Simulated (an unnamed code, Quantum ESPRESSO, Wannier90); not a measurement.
# Ballistic channels from Wannier functions: straight Sb chain, spacing 2.56 Å, part 3 of 5

How many channels does the wire offer, and does a small Wannier basis get them right? The wire: straight Sb chain, spacing 2.56 Å.

Quantum ESPRESSO 7.5 and Wannier90 3.1.0; plane-wave DFT, PBE, PseudoDojo norm-conserving pseudopotentials; cross-check by the unnamed code with PAW datasets.

So far. Step 2 (SCF with pw.x): The run needed 8 iterations to bring the estimated error under 1e-07 Ry.

## Step 6: Localisation, bands and conductance

Level of this step: maximally localised Wannier functions and ballistic conductance; plane-wave DFT, PBE, PseudoDojo norm-conserving pseudopotentials (Wannier90).

After disentangling and localising, transport_mode = bulk builds principal layers from hoppings within dist_cutoff and counts open channels.

Contents of wan.win:

```
num_wann = 4
num_bands = 17
num_iter = 200
num_print_cycles = 20
conv_tol = 1e-8
conv_window = 5
guiding_centres = true
dis_num_iter = 1500
dis_conv_tol = 1e-8
dis_win_min = -13.1073
dis_win_max = 6.8927
dis_froz_max = -0.6073
search_shells = 120
fermi_energy = -2.1073

transport = true
transport_mode = bulk
one_dim_axis = z
dist_cutoff = 17.8
dist_cutoff_mode = one_dim
tran_win_min = -4.0
tran_win_max = 2.0
tran_energy_step = 0.02

bands_plot = true
bands_num_points = 96
begin kpoint_path
G 0.0 0.0 0.0 Z 0.0 0.0 0.5
end kpoint_path

begin projections
Sb:s;p
end projections

begin unit_cell_cart
ang
  8.0000000000 0.0000000000 0.0000000000
  0.0000000000 8.0000000000 0.0000000000
  0.0000000000 0.0000000000 2.5575000000
end unit_cell_cart

begin atoms_frac
  Sb 0.0000000000 0.0000000000 0.0000000000
end atoms_frac

mp_grid = 1 1 14
begin kpoints
  0.0 0.0 0.0000000000
  0.0 0.0 0.0714285714
  0.0 0.0 0.1428571429
  0.0 0.0 0.2142857143
  0.0 0.0 0.2857142857
  0.0 0.0 0.3571428571
  0.0 0.0 0.4285714286
  0.0 0.0 0.5000000000
  0.0 0.0 0.5714285714
  0.0 0.0 0.6428571429
  0.0 0.0 0.7142857143
  0.0 0.0 0.7857142857
  0.0 0.0 0.8571428571
  0.0 0.0 0.9285714286
end kpoints
```

Run with:

```console
$ OMP_NUM_THREADS=1 wannier90.x wan > wan.run.log
```

The log of the run:

```text
[banner, memory and clock lines left out]
+---------------------------------------------------+
             |                                                   |
             |                   WANNIER90                       |
             |                                                   |
             +---------------------------------------------------+
             |                                                   |
             |        Welcome to the Maximally-Localized         |
             |        Generalized Wannier Functions code         |
             |                             |
             |                                                   |
             |                                                   |
             |  Wannier90 Developer Group:                       |
             |    Giovanni Pizzi    (EPFL)                       |
             |    Valerio Vitale    (Cambridge)                  |
             |    David Vanderbilt  (Rutgers University)         |
             |    Nicola Marzari    (EPFL)                       |
             |    Ivo Souza         (Universidad del Pais Vasco) |
             |    Arash A. Mostofi  (Imperial College London)    |
             |    Jonathan R. Yates (University of Oxford)       |
             |                                                   |
             |  For the full list of Wannier90 3.x authors,      |
             |  please check the code documentation and the      |
             |  README on the GitHub page of the code            |
             |                                                   |
             |                                                   |
             |                                                   |
             |  [ref] "Wannier90 as a community code:            |
             |        new features and applications",            |
             |        165902 (2020).                             |
             |            |
             |                                                   |
             |  in any publications arising from the use of      |
             |                                                   |
             |  [ref] "Maximally Localized Generalised Wannier   |
             |         Functions for Composite Energy Bands"     |
             |         N. Marzari and D. Vanderbilt              |
             |         Phys. Rev. B 56 12847 (1997)              |
             |                                                   |
             |  [ref] "Maximally Localized Wannier Functions     |
             |         for Entangled Energy Bands"               |
             |         I. Souza, N. Marzari and D. Vanderbilt    |
             |         Phys. Rev. B 65 035109 (2001)             |
             |                                                   |
             |                                                   |
             | Copyright (c) 1996-2020                           |
             |        The Wannier90 Developer Group and          |
             |        individual contributors                    |
             |                                                   |
             |      Release: 3.1.0        5th March    2020      |
             |                                                   |
             | This program is free software; you can            |
             | redistribute it and/or modify it under the terms  |
             | of the GNU General Public License as published by |
             | the Free Software Foundation; either version 2 of |
             | the License, or (at your option) any later version|
             |                                                   |
             | This program is distributed in the hope that it   |
             | will be useful, but WITHOUT ANY WARRANTY; without |
             | even the implied warranty of MERCHANTABILITY or   |
             | FITNESS FOR A PARTICULAR PURPOSE. See the GNU     |
             | General Public License for more details.          |
             |                                                   |
             | You should have received a copy of the GNU General|
             | Public License along with this program; if not,   |
             | write to the Free Software Foundation, Inc.,      |
             | 675 Mass Ave, Cambridge, MA 02139, USA.           |
             |                                                   |
             +---------------------------------------------------+
[date or host left out]
             +---------------------------------------------------+

 ******************************************************************************
 * -> Using CODATA 2006 constant values                                       *
 *    (                      *
 * -> Using Bohr value from CODATA                                            *
 ******************************************************************************

 Running in serial (with parallel executable)

                                    ------
                                    SYSTEM
                                    ------

                              Lattice Vectors (Ang)
                    a_1     8.000000   0.000000   0.000000
                    a_2     0.000000   8.000000   0.000000
                    a_3     0.000000   0.000000   2.557500

                   Unit Cell Volume:     163.68000  (Ang^3)

                        Reciprocal-Space Vectors (Ang^-1)
                    b_1     0.785398   0.000000   0.000000
                    b_2     0.000000   0.785398   0.000000
                    b_3     0.000000   0.000000   2.456768

 *----------------------------------------------------------------------------*
 |   Site       Fractional Coordinate          Cartesian Coordinate (Ang)     |
 +----------------------------------------------------------------------------+
 | Sb   1   0.00000   0.00000   0.00000   |    0.00000   0.00000   0.00000    |
 *----------------------------------------------------------------------------*
                                ------------
                                K-POINT GRID
                                ------------

             Grid size =  1 x  1 x 14      Total points =   14

 *---------------------------------- MAIN ------------------------------------*
 |  Number of Wannier Functions               :                 4             |
 |  Number of Objective Wannier Functions     :                 4             |
 |  Number of input Bloch states              :                17             |
 |  Output verbosity (1=low, 5=high)          :                 1             |
[...]
Delta: O_D= -0.3022442E-02 O_OD= -0.5652087E-02 O_TOT= -0.8674529E-02 <-- DLTA
 Cycle:     40
  WF centre and spread    1  ( -0.000014,  0.181341,  0.000065 )     2.94819767
  WF centre and spread    2  ( -0.000001,  0.005780,  1.278737 )     2.09866188
  WF centre and spread    3  (  0.000018, -0.000000,  0.000000 )     2.17878167
  WF centre and spread    4  (  0.000001, -0.141845,  0.000007 )     2.17459142
  Sum of centres and spreads (  0.000004,  0.045276,  1.278809 )     9.40023263

     40    -0.427E-03     0.0646616120        9.4002326344       0.26  <-- CONV
        O_D=      0.0060707 O_OD=      2.0820036 O_TOT=      9.4002326 <-- SPRD
 Delta: O_D= -0.1426799E-03 O_OD= -0.2838793E-03 O_TOT= -0.4265592E-03 <-- DLTA
 Cycle:     60
[...]
Sum of centres and spreads (  0.000008,  0.021254,  1.278715 )     9.39271346

     60    -0.226E-03     0.0837799956        9.3927134582       0.27  <-- CONV
        O_D=      0.0016608 O_OD=      2.0788943 O_TOT=      9.3927135 <-- SPRD
 Delta: O_D= -0.2824469E-03 O_OD=  0.5595284E-04 O_TOT= -0.2264940E-03 <-- DLTA
 Cycle:     80
[...]
Sum of centres and spreads (  0.000012,  0.014988,  1.278743 )     9.39021520

     80    -0.970E-04     0.0765970649        9.3902152022       0.28  <-- CONV
        O_D=      0.0007824 O_OD=      2.0772744 O_TOT=      9.3902152 <-- SPRD
 Delta: O_D=  0.3100217E-04 O_OD= -0.1279778E-03 O_TOT= -0.9697566E-04 <-- DLTA
 Cycle:    100
[...]
Sum of centres and spreads (  0.000017,  0.010094,  1.278748 )     9.38926650

    100    -0.156E-04     0.0307043220        9.3892665046       0.28  <-- CONV
        O_D=      0.0003714 O_OD=      2.0767367 O_TOT=      9.3892665 <-- SPRD
 Delta: O_D=  0.2578484E-04 O_OD= -0.4133985E-04 O_TOT= -0.1555501E-04 <-- DLTA

 Writing checkpoint file wan.chk... done

 Cycle:    120
[...]
Sum of centres and spreads (  0.000022,  0.006568,  1.278752 )     9.38886801

    120    -0.191E-05     0.0231498980        9.3888680118       0.29  <-- CONV
        O_D=      0.0001969 O_OD=      2.0765128 O_TOT=      9.3888680 <-- SPRD
 Delta: O_D= -0.4023136E-05 O_OD=  0.2110057E-05 O_TOT= -0.1913079E-05 <-- DLTA
 Cycle:    140
[...]
Sum of centres and spreads (  0.000028,  0.005190,  1.278751 )     9.38868370

    140    -0.111E-04     0.0143590266        9.3886836973       0.29  <-- CONV
        O_D=      0.0001306 O_OD=      2.0763947 O_TOT=      9.3886837 <-- SPRD
 Delta: O_D= -0.1531215E-05 O_OD= -0.9538528E-05 O_TOT= -0.1106974E-04 <-- DLTA
 Cycle:    160
[...]
Sum of centres and spreads (  0.000064, -0.000048,  1.278750 )     9.38833421

    160    -0.107E-05     0.0384883070        9.3883342163       0.30  <-- CONV
        O_D=      0.0000003 O_OD=      2.0761755 O_TOT=      9.3883342 <-- SPRD
 Delta: O_D= -0.7800542E-06 O_OD= -0.2911450E-06 O_TOT= -0.1071199E-05 <-- DLTA
 Cycle:    180
[...]
Sum of centres and spreads (  0.000071,  0.000054,  1.278750 )     9.38833126

    180    -0.214E-06     0.0097743927        9.3883312616       0.31  <-- CONV
        O_D=      0.0000002 O_OD=      2.0761727 O_TOT=      9.3883313 <-- SPRD
 Delta: O_D= -0.1581200E-06 O_OD= -0.5616609E-07 O_TOT= -0.2142861E-06 <-- DLTA
 Cycle:    200
  WF centre and spread    1  ( -0.000204,  0.001152, -0.000000 )     3.15541402
  WF centre and spread    2  ( -0.000029,  0.000591,  1.278750 )     1.87534823
  WF centre and spread    3  (  0.000310, -0.000000,  0.000000 )     2.17878164
  WF centre and spread    4  ( -0.000000, -0.001560,  0.000000 )     2.17878557
  Sum of centres and spreads (  0.000077,  0.000183,  1.278750 )     9.38832946

    200    -0.824E-07     0.0024782404        9.3883294598       0.31  <-- CONV
        O_D=      0.0000003 O_OD=      2.0761708 O_TOT=      9.3883295 <-- SPRD
 Delta: O_D=  0.1014202E-06 O_OD= -0.1838393E-06 O_TOT= -0.8241903E-07 <-- DLTA

 Writing checkpoint file wan.chk... done

 Final State
  WF centre and spread    1  ( -0.000204,  0.001152, -0.000000 )     3.15541402
  WF centre and spread    2  ( -0.000029,  0.000591,  1.278750 )     1.87534823
  WF centre and spread    3  (  0.000310, -0.000000,  0.000000 )     2.17878164
  WF centre and spread    4  ( -0.000000, -0.001560,  0.000000 )     2.17878557
  Sum of centres and spreads (  0.000077,  0.000183,  1.278750 )     9.38832946

         Spreads (Ang^2)       Omega I      =     7.312158381
        ================       Omega D      =     0.000000308
                               Omega OD     =     2.076170771
    Final Spread (Ang^2)       Omega Total  =     9.388329460

 Writing checkpoint file wan.chk... done

 *---------------------------------------------------------------------------*
 |                               PLOTTING                                    |
 *---------------------------------------------------------------------------*

 Translated centres
    translation centre in fractional coordinate:  0.000000  0.000000  0.000000
  WF centre     1  ( -0.000204,  0.001152, -0.000000 )
  WF centre     2  ( -0.000029,  0.000591, -1.278750 )
  WF centre     3  (  0.000310, -0.000000,  0.000000 )
  WF centre     4  ( -0.000000, -0.001560,  0.000000 )

 Calculating interpolated band-structure

 *---------------------------------------------------------------------------*
 |                              TRANSPORT                                    |
 *---------------------------------------------------------------------------*

 Calculation of Quantum Conductance and DoS: bulk mode

 Maximum imaginary part of the real-space Hamiltonian:     0.220335

     Maximum real part of the real-space Hamiltonian at each lattice point
            Lattice point R           Max |H_ij(R)|
                  -8                     0.000000
                  -7                     0.004351
                  -6                     0.006363
                  -5                     0.035034
                  -4                     0.035033
                  -3                     0.204872
                  -2                     0.286784
                  -1                     4.011614
                   0                     7.122160
                   1                     4.011614
                   2                     0.286784
                   3                     0.204872
                   4                     0.035033
                   5                     0.035034
                   6                     0.006363
                   7                     0.004351
                   8                     0.000000

 Number of unit cells inside the principal layer:     7
 Number of Wannier Functions inside the principal layer:    28

 Calculating quantum conductance and density of states... done

 All done: wannier90 exiting
[key lines of the parts left out:]
|  Fermi energy (eV)                         :            -2.107             |
```

Read from the output:

- lead channels at the Fermi level, one spin: 3.000
- total spread: 9.388 Å²
- gauge-invariant spread: 7.312 Å²
- largest misfit to plane-wave levels between mesh points, inside the frozen window: 0.1430 eV

Per spin. Quantum conductance of the perfect wire, open channels against energy, zero at the Fermi level:

energy (eV), quantum conductance of the perfect wire, open channels and a bar from the least value:
```
  -4.0000       1.00 
  -3.7600       1.00 
  -3.5000       1.00 
  -3.2600       1.00 
  -3.0000       1.00 
  -2.7600       1.00 
  -2.5000       1.00 
  -2.2600       1.00 
  -2.0000       3.00 ##############################
  -1.7600       3.00 ##############################
  -1.5000       3.00 ##############################
  -1.2600       3.00 ##############################
  -1.0200       3.00 ##############################
  -0.7600       3.00 ##############################
  -0.5000       3.00 ##############################
  -0.2600       3.00 ##############################
   0.0000       3.00 ##############################
   0.2400       3.00 ##############################
   0.5000       3.00 ##############################
   0.7400       3.00 ##############################
   1.0000       3.00 ##############################
   1.2400       3.00 ##############################
   1.5000       3.00 ##############################
   1.7400       3.00 ##############################
   2.0000       3.00 ##############################
```

Wannier functions:

```
no.     x (Å)     y (Å)  z (Å)  spread (Å²)
  1  -2.04e-4  0.001152      0        3.155
  2  -2.90e-5   5.91e-4  1.279        1.875
  3   3.10e-4         0      0        2.179
  4         0  -0.00156      0        2.179
```

Electronic bands along the path, in eV, zero at the Fermi level; # counts the bands kept:

```
  point      #1     #2     #3    #4
      Γ  -10.97  -2.06  -2.06  4.52
halfway   -9.50  -0.48  -0.48  3.65
      Z   -4.87  -4.64   2.56  2.56
```

The electronic bands as a text plot (rows in eV, shown from -8.0 to 5.2 only):

```
    4.9 |        ****************
    4.4 |********                ***
    3.8 |                           *
    3.3 |                            **
    2.7 |                              **                    ****
    2.2 |                                *             ******
    1.6 |                                 **       ****
    1.1 |                                   *   ***
    0.5 |                                  *****
    0.0 |                             *****    *
   -0.6 |                        *****          **
   -1.1 |                  ******                 **
   -1.7 |       ***********                         **
   -2.2 |*******                                      **
   -2.8 |                                               **
   -3.3 |                                                 **
   -3.9 |                                                   **
   -4.4 |                                                     ***
   -5.0 |                                                      **
   -5.5 |                                                   ***
   -6.1 |                                                 **
   -6.6 |                                              ***
   -7.2 |                                           ***
   -7.7 |                                       ****
         Γ                                                      Z
```

Bands and channels are those of the Wannier model: bands that were not projected, and all outside the frozen window, are missing or only approximate.

## Step 7: Neighbour list from wannier90 -pp, with dis_froz_max − E_F = -2.0

A sensitivity test on the input.

wan_w.win, as its differences from the input of step 6:

```diff
@@ -11,3 +11,3 @@
 dis_win_max = 6.8927
-dis_froz_max = -0.6073
+dis_froz_max = -4.1073
 search_shells = 120
```

Run with:

```console
$ OMP_NUM_THREADS=1 wannier90.x -pp wan_w > wan_w.pp.log
```

## Step 8: Overlaps and projections

The follow-up step for that run.

Contents of wan_w.p2w.in:

```
&inputpp
  prefix = 'nscf'
  outdir = './out'
  seedname = 'wan_w'
  write_mmn = .true.
  write_amn = .true.
  write_unk = .false.
/
```

Run with:

```console
$ OMP_NUM_THREADS=1 mpirun -n 2 pw2wannier90.x -in wan_w.p2w.in > wan_w.p2w.out
```

(Part 3 of 5 ends here.)

[Logs are printed without paths, hosts, clocks, repeated set-up lines and the standing remarks that a program may print on its own settings, such as how far it seeks lower states.]

[Hosts, paths, dates, database ids (printed as entryN), source tags and the programs' standing remarks are cut or masked in the printed files.]

[Maps of the electrostatic potential energy from the unnamed code leave out the sawtooth potential of an applied field or a dipole correction, so their vacuum need not be flat; planar profiles and work functions include it.]
